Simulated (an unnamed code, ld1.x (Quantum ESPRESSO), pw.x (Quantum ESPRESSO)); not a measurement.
**Equation-of-state test of one PAW potential (Be (Z = 4))**

* Element: Be
* Generator: ld1.x (Quantum ESPRESSO) 7.5
* Type: PAW
* Functional: LDA (PW92)
* Relativity: scalar-relativistic
* Frozen core: [He]
* Valence charge: 2
* Reference configuration: 2s1 2p1
* Partial waves: 2s (bound): rcut 1.85, rcutus 1.95 bohr; 2s channel at 0.4 Ry: rcut 1.85, rcutus 1.95 bohr; 2p (bound): rcut 3.55, rcutus 4.35 bohr; 2p channel at 0.75 Ry: rcut 3.55, rcutus 4.35 bohr; 3d channel at 0.3 Ry: rcut 3.35, rcutus 3.80 bohr; 3d channel at 3.05 Ry: rcut 3.35, rcutus 3.80 bohr
* Local potential: all-electron potential smoothed inside 2.00 bohr (lloc = -2)
* Core correction: Bessel-smoothed model core inside 1.40 bohr
* Augmentation charge: BESSEL, radius 1.80 bohr

Crystal test: sc Be in pw.x 7.5, no spin, 15³ k-points, Fermi–Dirac smearing 0.01 Ry, cutoffs 40/320 Ry. The lattice is a test structure that the element need not adopt, and mesh and smearing are coarse.

pw.x input:

```
&control
  calculation='scf', prefix='x', pseudo_dir='./', outdir='./tmp', tstress=.true., disk_io='none'
/
&system
  ibrav=0, nat=1, ntyp=1, ecutwfc=40, ecutrho=320, nbnd=8,
  occupations='smearing', smearing='fd', degauss=0.01
/
&electrons
  conv_thr=1e-09, mixing_beta=0.4, electron_maxstep=70
/
ATOMIC_SPECIES
Be 1.0 Be.UPF
CELL_PARAMETERS angstrom
  2.13369677 0.00000000 0.00000000
  0.00000000 2.13369677 0.00000000
  0.00000000 0.00000000 2.13369677
ATOMIC_POSITIONS crystal
Be 0.0000 0.0000 0.0000
K_POINTS automatic
15 15 15 0 0 0
```

```bash
pw.x < Be.scf.in > Be.scf.out
```

**Question.** How does the run end?

**Answer.** Failed (c_bands: too many bands are not converged). The largest radius (4.35 bohr) exceeds half the bond length (2.02 bohr), so the spheres overlap, which is one possible source of error among others. The log shows:

```
Message from routine setup:
     using ibrav=0 with symmetry is DISCOURAGED, use correct ibrav instead
     lattice parameter (alat)  =       4.0321  a.u.
     unit-cell volume          =      65.5533 (a.u.)^3
     number of electrons       =         2.00
     number of Kohn-Sham states=            8
     kinetic-energy cutoff     =      40.0000  Ry
     charge density cutoff     =     320.0000  Ry
     scf convergence threshold =      1.0E-09
     Exchange-correlation= SLA  PW   NOGX NOGC
     number of k points=   120  Fermi-Dirac smearing, width (Ry)=  0.0100
     iteration #  1     ecut=    40.00 Ry     beta= 0.40
     c_bands:  1 eigenvalues not converged
     c_bands:  2 eigenvalues not converged
     c_bands:  1 eigenvalues not converged
     c_bands:  2 eigenvalues not converged
     [... 8 repeated lines left out ...]
     total energy              =      -6.32327909 Ry
     estimated scf accuracy    <       0.03806810 Ry
     iteration #  2     ecut=    40.00 Ry     beta= 0.40
     [... 1 repeated lines left out ...]
     total energy              =      -6.32903687 Ry
     estimated scf accuracy    <       0.00104814 Ry
     iteration #  3     ecut=    40.00 Ry     beta= 0.40
     [... 120 repeated lines left out ...]
     total energy              =      -6.34670212 Ry
     estimated scf accuracy    <       0.00090880 Ry
     iteration #  4     ecut=    40.00 Ry     beta= 0.40
     [... 115 repeated lines left out ...]
     total energy              =      -6.35176089 Ry
     estimated scf accuracy    <       0.00018184 Ry
     iteration #  5     ecut=    40.00 Ry     beta= 0.40
     [... 20 repeated lines left out ...]
     Error in routine c_bands (1):
     too many bands are not converged
```
